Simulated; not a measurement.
Crystal: CoP.

```xyz
2
Lattice="0.0000 2.3108 2.3108 2.3108 0.0000 2.3108 2.3108 2.3108 0.0000" Properties=species:S:1:pos:R:3 pbc="T T T"
Co    2.3108    2.3108    2.3108
P     0.0000    0.0000    0.0000
```

The cell was built by a generator and needn't be a form met in nature.

Program: an electronic-structure code. Alike in all runs: task single point; level r2SCAN0 form with a typed share of exact exchange; potentials or basis built-in PAW; spin collinear, ferromagnetic start; cell as given; k mesh 6 × 6 × 6; cutoff (eV) 500; smearing fermi-dirac 0.05 eV; the mesh is coarse, so values aren't converged.

Task: Order these runs on this cell by their pressure, lowest first.
A. share of exact exchange 0.5
B. share of exact exchange 0.15
C. share of exact exchange 0.35

Result: B (-0.7 GPa), C (9.1 GPa), A (13.3 GPa).

Caveats: all runs use coarse meshes; the magnetic or orbital state may not be the lowest; the PAW data sets come from PBE, with cores solved anew for the run's functional, which leaves a small shift of forces and pressure; the thresholds are loose for stress; the starting moments weren't kept (some runs).

Time and hardware: 3 timed runs behind this (inputs of 2 atoms) took 67 s to 3.5 min of wall time each, on 2 threads of Intel Xeon Platinum 8259CL (Skylake/Cascade Lake). The hosts were shared, so the times are rough. The program was a development build.
